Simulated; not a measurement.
Computed with an electronic-structure code, DFT PBE+D3(BJ), scalar-relativistic, plane waves, PAW. All cells share a 420 eV cutoff and Γ-centred k meshes spaced at most about 0.3 Å⁻¹ (about 0.25 or finer for metals, 2π included). No spin polarisation in the final relaxations.

These are static total energies at zero pressure.

Compare these two cells of PF2, each relaxed at this level.

1.

```xyz
3
Lattice="3.7875 0.0000 0.0000 -1.8938 3.2801 0.0000 0.0000 0.0000 2.7234" Properties=species:S:1:pos:R:3 pbc="T T T"
P     0.0000    0.0000    1.3617
F     0.0000    2.1867    1.3617
F     1.8938    1.0934    1.3617
```

2.

```xyz
6
Lattice="4.5911 0.0000 0.0000 0.0000 4.5911 0.0000 0.0000 0.0000 4.6766" Properties=species:S:1:pos:R:3 pbc="T T T"
P     0.0000    0.0000    0.0000
P     2.2956    2.2956    2.3383
F     1.2289    1.2289    0.0000
F     1.0666    3.5245    2.3383
F     3.3622    3.3622    0.0000
F     3.5245    1.0666    2.3383
```

**Question.** Which would you expect to be lower, and how large is the difference?

**Answer.** Cell 1 is lower, by 96 meV/atom. Cell 1 has space group P6/mmm (No. 191), 11.3 Å³/atom and no gap on its mesh; cell 2 has space group P4_2/mnm (No. 136), 16.4 Å³/atom and no gap. Counting F atoms around P (those within 1.25 times the shortest such distance or 1.15 times the sum of covalent radii; the shortest distance is added where it is long for a bond), cell 1 has P 6 from 2.2 Å and cell 2 has P 2. In cell 1, P is surrounded by 6 F at 2.19 Å and 2 P at 2.72 Å; F has 3 F at 2.19 Å, 3 P at 2.19 Å and 2 F at 2.72 Å. In cell 2, around P lie 2 F at 1.74 Å; around F lies 1 P at 1.74 Å. Both come from invented guesses.

In P6/mmm an odd number of electrons in the primitive cell allows no gap without spin; a larger cell or a magnetic state could open one. A magnetic state wasn't ruled out in cells without spin, among them P6/mmm, P4_2/mnm. Cells relaxed within their symmetry can be saddle points.

Cost: of two of the runs behind this (PBE+D3(BJ) cell relaxation; inputs of 3 to 6 atoms), the shorter took 47 s of wall time and the longer 2.7 min, on one thread of Intel Xeon at 2.7 GHz. Launch command: `dft run input.yaml --threads 1 --pin off --max-ram 2560MiB --backend cpu --events-out ev --progress --plain --runs-dir out`. The hosts were shared, and the program was a development build.
